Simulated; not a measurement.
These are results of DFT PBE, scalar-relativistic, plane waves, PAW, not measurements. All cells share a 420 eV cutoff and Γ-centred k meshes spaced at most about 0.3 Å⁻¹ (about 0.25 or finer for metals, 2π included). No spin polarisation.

These are static total energies at zero pressure.

Question: Which of these relaxed structures of Sr2Ge2As is the lowest in energy?
A.

```
Sr Ge As
1.0
     4.40377    0.00000    0.00000
    -2.20189    3.81378    0.00000
     0.00000    0.00000    9.09866
Sr Ge As
2 2 1
Direct
  0.00000 0.00000 0.74233
  0.00000 0.00000 0.25767
  0.66667 0.33333 0.50000
  0.33333 0.66667 0.00000
  0.66667 0.33333 0.00000
```

B.

```
Sr Ge As
1.0
     5.09191    0.00000    0.00000
     0.00000    5.09191    0.00000
     0.00000    0.00000    6.29751
Sr Ge As
2 2 1
Direct
  0.50000 0.00000 0.00507
  0.00000 0.50000 0.00507
  0.50000 0.00000 0.50464
  0.00000 0.50000 0.50464
  0.50000 0.50000 0.32562
```

C.

```
Sr Ge As
1.0
    -1.93795    1.93795    9.77250
     1.93795   -1.93795    9.77250
     1.93795    1.93795   -9.77250
Sr Ge As
2 2 1
Direct
  0.84069 0.84069 0.00000
  0.15931 0.15931 0.00000
  0.56281 0.56281 0.00000
  0.43719 0.43719 0.00000
  0.00000 0.00000 0.00000
```

Answer: A. The next of these, C, lies 198 meV/atom higher. Forms: A P-6m2; C I4/mmm; B P4mm. Counting As or Ge atoms around Sr (for each partner element, those within 1.25 times its shortest distance or 1.15 times the sum of covalent radii, where it is the nearest in units of that sum or under 1.3): A has Sr 9; C has Sr 5; B has Sr 4. C holds Ge–Ge pairs (shortest 2.46 Å) (bonds between like non-metal atoms; other contacts aren't counted). All come from invented guesses. The lowest form computed isn't among them: it has space group P-3m1 (No. 164), 30.0 Å³/atom and lies 282 meV/atom below the best shown.

Cells relaxed within their symmetry can be saddle points. Some candidate types were left out of the draw beforehand, so a known form may be missing.
